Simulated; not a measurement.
# Is this ZrTiGe₄ structure stable?

The cell was found from a structure generator's guess, not taken from experiment.

These are results of DFT PBE, scalar-relativistic, plane waves, PAW, not measurements. Cutoff 420 eV, Γ-centred 10×10×10 mesh (6-atom cell), Gaussian smearing of 0.10 eV, no spin polarisation.

```yaml
crystal:
  lattice:
    - [3.76600, 0.00000, 0.00000]
    - [0.00000, 1.88596, 7.37392]
    - [0.00000, -1.88596, 7.37392]
  atoms:
    - { symbol: Zr, position: [0.50000, 0.10566, 0.10566] }
    - { symbol: Ti, position: [0.00000, 0.89606, 0.89606] }
    - { symbol: Ge, position: [0.00000, 0.25529, 0.25529] }
    - { symbol: Ge, position: [0.50000, 0.75484, 0.75484] }
    - { symbol: Ge, position: [0.00000, 0.55502, 0.55502] }
    - { symbol: Ge, position: [0.50000, 0.43313, 0.43313] }
```

Energies over the elements count from the elements' standard structures at the same level, with no fitted energy shifts.

Question: These tests were run: energy against the elements; random kick, then relaxation without symmetry; phonons at Γ. What do they show?

Answer:

| test | result |
| --- | --- |
| energy against the elements | −0.50 eV/atom |
| random kick, then relaxation without symmetry | returns |
| phonons at Γ | lowest optical mode 97 cm⁻¹ |

It fails none of these tests. Whether a mixture of other phases lies lower isn't tested here. Phonons away from Γ weren't computed.

The kick test ran on a coarse mesh. The run for the phonons used a 10×10×10 k mesh and Fermi–Dirac smearing of 0.15 eV.

Wall times, where recorded: PBE single point (2 runs, 6 atoms), 9.8 to 46 s each; PBE cell relaxation (2 runs, 6 atoms), 59 s to 4.2 min each; PBE phonon run, 21 min. They ran on 4 threads of AMD EPYC (Zen 3). Launch command: `dft run input.yaml --threads 4 --pin off --max-ram 8192MiB --backend cpu --events-out ev --progress --plain --runs-dir out`. Each time covers all that its run computed. The hosts were shared with other jobs. The program was a development build.
